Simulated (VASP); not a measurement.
# Rb: nudged elastic band

Rb, defect, 15 atoms in the cell. PBE, nudged elastic band; PAW potentials Rb_sv (PBE set).

Path: a Rb atom hops into a neighbouring Rb vacancy; Moving images: 3.

## Input

INCAR.step1:
```
PREC = Normal
ENCUT = 250
EDIFF = 1E-6
ISMEAR = 1
SIGMA = 0.1
LREAL = F
LASPH = T
NELM = 100
ALGO = Normal
LWAVE = F
LCHARG = F
IBRION = 2
NSW = 100
ISIF = 2
EDIFFG = -0.02
POTIM = 0.5
KPAR = 3
```

INCAR.step3:
```
PREC = Normal
ENCUT = 250
EDIFF = 1E-6
ISMEAR = 1
SIGMA = 0.1
LREAL = F
LASPH = T
NELM = 100
ALGO = Normal
LWAVE = F
LCHARG = F
IBRION = 1
POTIM = 0.3
NSW = 100
EDIFFG = -0.05
SPRING = -5
IMAGES = 3
KPAR = 2
```

KPOINTS:
```
k-points
0
Gamma
  2 2 2
```

00/POSCAR:
```
Rb
1.0
   -7.2797693400      7.2797693400      7.2797693400
    7.2797693400     -7.2797693400      7.2797693400
    7.2797693400      7.2797693400     -7.2797693400
Rb
15
Direct
    0.5000000000      0.5000000000      0.0000000000
    0.5000000000      0.0000000000      0.5000000000
    0.0000000000      0.5000000000      0.5000000000
    0.5000000000      0.2500000000      0.2500000000
    0.0000000000      0.7500000000      0.2500000000
    0.0000000000      0.2500000000      0.7500000000
    0.5000000000      0.7500000000      0.7500000000
    0.2500000000      0.5000000000      0.2500000000
    0.7500000000      0.0000000000      0.2500000000
    0.7500000000      0.5000000000      0.7500000000
    0.2500000000      0.0000000000      0.7500000000
    0.2500000000      0.2500000000      0.5000000000
    0.7500000000      0.7500000000      0.5000000000
    0.7500000000      0.2500000000      0.0000000000
    0.2500000000      0.7500000000      0.0000000000
```

01/POSCAR:
```
Rb
1.0
   -7.2797693400      7.2797693400      7.2797693400
    7.2797693400     -7.2797693400      7.2797693400
    7.2797693400      7.2797693400     -7.2797693400
Rb
15
Direct
    0.5083333333      0.5041666667      0.0041666667
    0.5083333333      0.0041666667      0.5041666667
    0.0083333333      0.5041666667      0.5041666667
    0.3833333333      0.1916666667      0.1916666667
    0.0083333333      0.7541666667      0.2541666667
    0.0083333333      0.2541666667      0.7541666667
    0.5083333333      0.7541666667      0.7541666667
    0.2583333333      0.5041666667      0.2541666667
    0.7583333333      0.0041666667      0.2541666667
    0.7583333333      0.5041666667      0.7541666667
    0.2583333333      0.0041666667      0.7541666667
    0.2583333333      0.2541666667      0.5041666667
    0.7583333333      0.7541666667      0.5041666667
    0.7583333333      0.2541666667      0.0041666667
    0.2583333333      0.7541666667      0.0041666667
```

02/POSCAR:
```
Rb
1.0
   -7.2797693400      7.2797693400      7.2797693400
    7.2797693400     -7.2797693400      7.2797693400
    7.2797693400      7.2797693400     -7.2797693400
Rb
15
Direct
    0.5166666667      0.5083333333      0.0083333333
    0.5166666667      0.0083333333      0.5083333333
    0.0166666667      0.5083333333      0.5083333333
    0.2666666667      0.1333333333      0.1333333333
    0.0166666667      0.7583333333      0.2583333333
    0.0166666667      0.2583333333      0.7583333333
    0.5166666667      0.7583333333      0.7583333333
    0.2666666667      0.5083333333      0.2583333333
    0.7666666667      0.0083333333      0.2583333333
    0.7666666667      0.5083333333      0.7583333333
    0.2666666667      0.0083333333      0.7583333333
    0.2666666667      0.2583333333      0.5083333333
    0.7666666667      0.7583333333      0.5083333333
    0.7666666667      0.2583333333      0.0083333333
    0.2666666667      0.7583333333      0.0083333333
```

03/POSCAR:
```
Rb
1.0
   -7.2797693400      7.2797693400      7.2797693400
    7.2797693400     -7.2797693400      7.2797693400
    7.2797693400      7.2797693400     -7.2797693400
Rb
15
Direct
    0.5250000000      0.5125000000      0.0125000000
    0.5250000000      0.0125000000      0.5125000000
    0.0250000000      0.5125000000      0.5125000000
    0.1500000000      0.0750000000      0.0750000000
    0.0250000000      0.7625000000      0.2625000000
    0.0250000000      0.2625000000      0.7625000000
    0.5250000000      0.7625000000      0.7625000000
    0.2750000000      0.5125000000      0.2625000000
    0.7750000000      0.0125000000      0.2625000000
    0.7750000000      0.5125000000      0.7625000000
    0.2750000000      0.0125000000      0.7625000000
    0.2750000000      0.2625000000      0.5125000000
    0.7750000000      0.7625000000      0.5125000000
    0.7750000000      0.2625000000      0.0125000000
    0.2750000000      0.7625000000      0.0125000000
```

04/POSCAR:
```
Rb
1.0
   -7.2797693400      7.2797693400      7.2797693400
    7.2797693400     -7.2797693400      7.2797693400
    7.2797693400      7.2797693400     -7.2797693400
Rb
15
Direct
    0.5333333333      0.5166666667      0.0166666667
    0.5333333333      0.0166666667      0.5166666667
    0.0333333333      0.5166666667      0.5166666667
    0.0333333333      0.0166666667      0.0166666667
    0.0333333333      0.7666666667      0.2666666667
    0.0333333333      0.2666666667      0.7666666667
    0.5333333333      0.7666666667      0.7666666667
    0.2833333333      0.5166666667      0.2666666667
    0.7833333333      0.0166666667      0.2666666667
    0.7833333333      0.5166666667      0.7666666667
    0.2833333333      0.0166666667      0.7666666667
    0.2833333333      0.2666666667      0.5166666667
    0.7833333333      0.7666666667      0.5166666667
    0.7833333333      0.2666666667      0.0166666667
    0.2833333333      0.7666666667      0.0166666667
```

POSCAR.step1:
```
Rb
1.0
   -7.2797693400      7.2797693400      7.2797693400
    7.2797693400     -7.2797693400      7.2797693400
    7.2797693400      7.2797693400     -7.2797693400
Rb
15
Direct
    0.5000000000      0.5000000000      0.0000000000
    0.5000000000      0.0000000000      0.5000000000
    0.0000000000      0.5000000000      0.5000000000
    0.5000000000      0.2500000000      0.2500000000
    0.0000000000      0.7500000000      0.2500000000
    0.0000000000      0.2500000000      0.7500000000
    0.5000000000      0.7500000000      0.7500000000
    0.2500000000      0.5000000000      0.2500000000
    0.7500000000      0.0000000000      0.2500000000
    0.7500000000      0.5000000000      0.7500000000
    0.2500000000      0.0000000000      0.7500000000
    0.2500000000      0.2500000000      0.5000000000
    0.7500000000      0.7500000000      0.5000000000
    0.7500000000      0.2500000000      0.0000000000
    0.2500000000      0.7500000000      0.0000000000
```

POSCAR.step2:
```
Rb
1.0
   -7.2797693400      7.2797693400      7.2797693400
    7.2797693400     -7.2797693400      7.2797693400
    7.2797693400      7.2797693400     -7.2797693400
Rb
15
Direct
    0.5000000000      0.5000000000      0.0000000000
    0.5000000000      0.0000000000      0.5000000000
    0.0000000000      0.5000000000      0.5000000000
    0.0000000000      0.0000000000      0.0000000000
    0.0000000000      0.7500000000      0.2500000000
    0.0000000000      0.2500000000      0.7500000000
    0.5000000000      0.7500000000      0.7500000000
    0.2500000000      0.5000000000      0.2500000000
    0.7500000000      0.0000000000      0.2500000000
    0.7500000000      0.5000000000      0.7500000000
    0.2500000000      0.0000000000      0.7500000000
    0.2500000000      0.2500000000      0.5000000000
    0.7500000000      0.7500000000      0.5000000000
    0.7500000000      0.2500000000      0.0000000000
    0.2500000000      0.7500000000      0.0000000000
```

Commands (each step's output is kept before the next begins):
```
cat potpaw_PBE.64/Rb_sv/POTCAR > POTCAR
cp INCAR.step1 INCAR
cp POSCAR.step1 POSCAR
mpirun -np 6 vasp_std > vasp.out
cp POSCAR.step2 POSCAR
mpirun -np 6 vasp_std > vasp.out
# 00 and 04 hold the relaxed ends; the images between are interpolated (pair-distance (IDPP))
cp INCAR.step3 INCAR
mpirun -np 6 vasp_std > vasp.out
```

## Result

- Barrier (eV): 0.169
- Barrier of the reverse step (eV): 0.169
- Energy of the second end over the first (eV): 0.000
- Top of the path (share of its length): 0.50
- Length of the path (Å): 5.04
- Steps of the band: 4
- Ionic steps, all stages: 6
- Electronic steps, all stages: 144

Energy along the relaxed band:

| Image | Distance along the path (Å) | Energy above the first end (eV) | Slope along the path (eV/Å) | Largest force across the path (eV/Å) |
|---|---|---|---|---|
| 0 | 0.000 | 0.000 | relaxed end |  |
| 1 | 1.262 | 0.093 | 0.101 | 0.040 |
| 2 | 2.518 | 0.169 | 0.000 | 0.045 |
| 3 | 3.773 | 0.093 | -0.101 | 0.040 |
| 4 | 5.036 | 0.000 | relaxed end |  |

The cell is Rb (16 atoms) with one Rb atom missing.

The host is close-packed Rb, which isn't the element's stable structure.

The two ends have the same energy within 0.01 eV.

Limits: the cell holds 15 atoms, so the vacancy or interstitial meets its own images and the barrier isn't that of a lone defect; the middle image stays on the straight, symmetric line between the sites; a way around it wasn't tried.

VASP 6.6.1 took 445 s on 6 cores (Intel Xeon Platinum 8488C (Sapphire Rapids)), a shared host.
